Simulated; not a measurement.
Computed with DFT PBE, scalar-relativistic, plane waves, PAW. Settings: cutoff 420 eV, Γ-centred meshes spaced at most about 0.3 Å⁻¹ (2π included), Gaussian smearing. No spin polarisation.

These are static total energies at zero pressure.

Question: Which of these relaxed structures of Mg3SnO4 is the lowest in energy?
A. Space group P4/nmm (No. 129), tetragonal, a = 3.104 Å, c = 19.266 Å. Mg on its first site is surrounded by 6 O at 2.09–2.20 Å; Mg on its second site has 2 O at 2.00–2.07 Å and 4 O at 2.20 Å; Sn is surrounded by 4 O at 2.30 Å and 1 O at 2.64 Å; O on its first site has 6 Mg at 2.08–2.20 Å; 4 more sites not described.
B. Space group P1 (No. 1), triclinic, a = 3.465 Å, b = 3.467 Å, c = 10.893 Å, α = 98.2°, β = 90.8°, γ = 119.9°. Mg on its first site is surrounded by 3 O at 2.00 Å and 2 O at 2.12–2.20 Å; Mg on its second site has 4 O at 2.01–2.07 Å; around Sn lie 3 O at 2.20 Å; O on its first site has 1 Mg at 2.12 Å and 3 Sn at 2.20 Å; 4 more sites not described.

Answer: A. The other, B, lies 54 meV/atom higher. Counting O atoms around Mg and Sn (those within 1.25 times the shortest such distance or 1.15 times the sum of covalent radii; a plus sign parts nearer from farther groups; a slash parts the counts of unlike sites): A has Mg 6, Sn 4+1; B has Mg 4/5, Sn 3. Origin: A, invented; B, invented, then shaken at random and relaxed again.

No dispersion correction is applied, so the spacing and binding between layers, chains or molecules are poorly described (P4/nmm, P1), and this can change margins and order among such cells. Cells relaxed within their symmetry can be saddle points. Some structure types and database cells were kept out of the candidates from the start, so a known form may be missing.
